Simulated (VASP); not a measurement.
# VASP 6.6.1 run: SnS$_{2}$

INCAR

```
ENCUT = 520
NELM = 120
ISMEAR = 0
LREAL = .FALSE.
GGA = CA
SIGMA = 0.3
EDIFF = 1E-7
LWAVE = .FALSE.
PREC = Accurate
NBANDS = 20
ISIF = 2
LCHARG = .FALSE.
LASPH = .TRUE.
NSW = 0
IBRION = -1
```

KPOINTS

```
KPOINTS created by Atomic Simulation Environment
0
Gamma
12 12 4
0 0 0
```

POSCAR

```
Sn S
 1.0000000000000000
     3.6607548093737390   -0.0000000000288034    0.0000000000000000
    -1.8303774046619250    3.1703066619581199    0.0000000000000000
     0.0000000000000000    0.0000000000000000    5.9617808852030487
 Sn  S
   1   2
Cartesian
  0.0000000000000000 -0.0000000000000000 -0.0000000000000000
  0.0000000000166299  2.1135377746291453  1.4641569522112923
  1.8303774046951846  1.0567688873001710  4.4976239329917567
```

The recommended LDA PAW datasets give the neutral cell 26 valence electrons.

Command

```
mpirun -np 1 vasp_std
```

OSZICAR

```
N       E                     dE             d eps       ncg     rms          rms(c)
DAV:   1     0.210487503602E+03    0.21049E+03   -0.12466E+04  2840   0.154E+03
DAV:   2     0.874121855210E+01   -0.20175E+03   -0.19366E+03  3024   0.398E+02
DAV:   3    -0.146649213508E+02   -0.23406E+02   -0.22930E+02  3296   0.117E+02
DAV:   4    -0.155558308691E+02   -0.89091E+00   -0.88926E+00  3500   0.240E+01
DAV:   5    -0.155808357684E+02   -0.25005E-01   -0.25003E-01  3940   0.403E+00    0.851E+00
DAV:   6    -0.151039447347E+02    0.47689E+00   -0.91439E-01  4248   0.103E+01    0.599E+00
DAV:   7    -0.150605729150E+02    0.43372E-01   -0.24909E-01  3424   0.307E+00    0.179E+00
DAV:   8    -0.150556057429E+02    0.49672E-02   -0.25364E-02  3892   0.149E+00    0.576E-01
DAV:   9    -0.150552004992E+02    0.40524E-03   -0.20428E-03  3288   0.341E-01    0.151E-01
DAV:  10    -0.150551961046E+02    0.43946E-05   -0.30963E-04  3532   0.114E-01    0.660E-02
DAV:  11    -0.150551978736E+02   -0.17690E-05   -0.24068E-05  3216   0.309E-02    0.149E-02
DAV:  12    -0.150551975018E+02    0.37182E-06   -0.20116E-06  3628   0.941E-03    0.920E-03
DAV:  13    -0.150551976516E+02   -0.14980E-06   -0.56242E-07  3568   0.703E-03    0.223E-03
DAV:  14    -0.150551976411E+02    0.10437E-07   -0.60502E-08  2024   0.161E-03
   1 F= -.15055198E+02 E0= -.15055154E+02  d E =-.864917E-04
```

From OUTCAR

```
k-points           NKPTS =     69   k-points in BZ     NKDIM =     69   number of bands    NBANDS=     20

   NELECT =      26.0000    total number of electrons

   dimension x,y,z NGX =    28 NGY =   28 NGZ =   48
   dimension x,y,z NGXF=    56 NGYF=   56 NGZF=   96

  energy-cutoff  :      520.00
  volume of cell :       69.19
      direct lattice vectors                 reciprocal lattice vectors
     3.660754809 -0.000000000  0.000000000     0.273167708  0.157713450  0.000000000
    -1.830377405  3.170306662  0.000000000     0.000000000  0.315426899  0.000000000
     0.000000000  0.000000000  5.961780885     0.000000000  0.000000000  0.167735115

 k-points in reciprocal lattice and weights: KPOINTS created by Atomic Simulation Env
   0.00000000  0.00000000  0.00000000       0.002
   0.08333333  0.00000000  0.00000000       0.010
   0.16666667  0.00000000  0.00000000       0.010
   0.25000000 -0.00000000  0.00000000       0.010
   0.33333333  0.00000000  0.00000000       0.010
   0.41666667  0.00000000  0.00000000       0.010
   0.50000000 -0.00000000  0.00000000       0.005
   0.08333333  0.08333333  0.00000000       0.010
   ...

 E-fermi :   4.9787

 k-point     1 :       0.0000    0.0000    0.0000
  band No.  band energies     occupation
      1     -16.5576      2.00000
      2     -16.5576      2.00000
      3     -16.5113      2.00000
      4     -16.4844      2.00000
      5     -16.4844      2.00000
      6      -9.4417      2.00000
      7      -7.3642      2.00000
      8      -1.2996      2.00000
      9       3.6432      2.00000
     10       3.6432      2.00000
     11       3.9601      2.00000
     12       3.9601      2.00000
     13       4.2791      1.99903
     14       6.0236      0.00000
     15       7.7474      0.00000
     16       9.5577      0.00000
     17       9.5577      0.00000
     18      13.0692      0.00000
     19      13.7622      0.00000
     20      13.7622      0.00000

 k-point     2 :       0.0833    0.0000    0.0000
  band No.  band energies     occupation
      1     -16.5620      2.00000
      2     -16.5535      2.00000
      3     -16.5081      2.00000
      4     -16.4872      2.00000
      5     -16.4840      2.00000
      6      -9.3632      2.00000
      7      -7.3089      2.00000
      8      -1.2809      2.00000
      9       2.9187      2.00000
     10       3.3544      2.00000
     11       3.6625      2.00000
     12       4.0997      1.99997
     13       4.2810      1.99899
     14       6.5099      0.00000
     15       8.1650      0.00000
     16       9.3416      0.00000
     17       9.7125      0.00000
     18      13.0557      0.00000
     19      13.3340      0.00000
     20      13.8574      0.00000

 k-point     3 :       0.1667    0.0000    0.0000
  band No.  band energies     occupation
      1     -16.5753      2.00000
      2     -16.5434      2.00000
      3     -16.5011      2.00000
      4     -16.4917      2.00000
      5     -16.4818      2.00000
      6      -9.1315      2.00000
      7      -7.1573      2.00000
      8      -1.2698      2.00000
      9       1.7718      2.00000
     10       2.8883      2.00000
     11       2.9062      2.00000
     12       4.1820      1.99983
     13       4.2413      1.99949
     14       7.0312      0.00000
     15       8.5609      0.00000
     16       9.6264      0.00000
     17      10.0638      0.00000
     18      12.0927      0.00000
     19      13.1622      0.00000
     20      14.0511      0.00000

 ...

  Total       -0.8195410     -0.8195410     -0.5824241     -0.0000000     -0.0000000     -0.0000000
  in kB      -18.9772537    -18.9772537    -13.4865843     -0.0000000     -0.0000000     -0.0000000
  external PRESSURE =     -17.1470305 kB  Pullay stress =       0.0000000 kB

 POSITION                                       TOTAL-FORCE (eV/Angst)
 -----------------------------------------------------------------------------------
      0.00000      0.00000      0.00000        -0.000000      0.000000      0.000000
      0.00000      2.11354      1.46416        -0.000000     -0.000000     -0.039222
      1.83038      1.05677      4.49762         0.000000      0.000000      0.039222
 -----------------------------------------------------------------------------------
    total drift:                               -0.000000      0.000000     -0.000000

  FREE ENERGIE OF THE ION-ELECTRON SYSTEM (eV)
  ---------------------------------------------------
  free  energy   TOTEN  =       -15.0551976411 eV

  energy  without entropy=      -15.0551111494  energy(sigma->0) =      -15.05515440
```

It converged. Results: gap between bands v and c on the k mesh 1.33 eV; least direct gap on the k mesh 1.74 eV; pressure -1.7 GPa; largest force 0.04 eV/Å. Band v is the last that the valence electrons fill when counted band by band, and c is the next.

On sound settings LDA gives a gap of 1.33 eV on its mesh and a pressure of -1.7 GPa for the intended cell.

The run took about 79 s on one core of a shared host (Intel Xeon Platinum 8488C) and held 0.21 GiB at most.
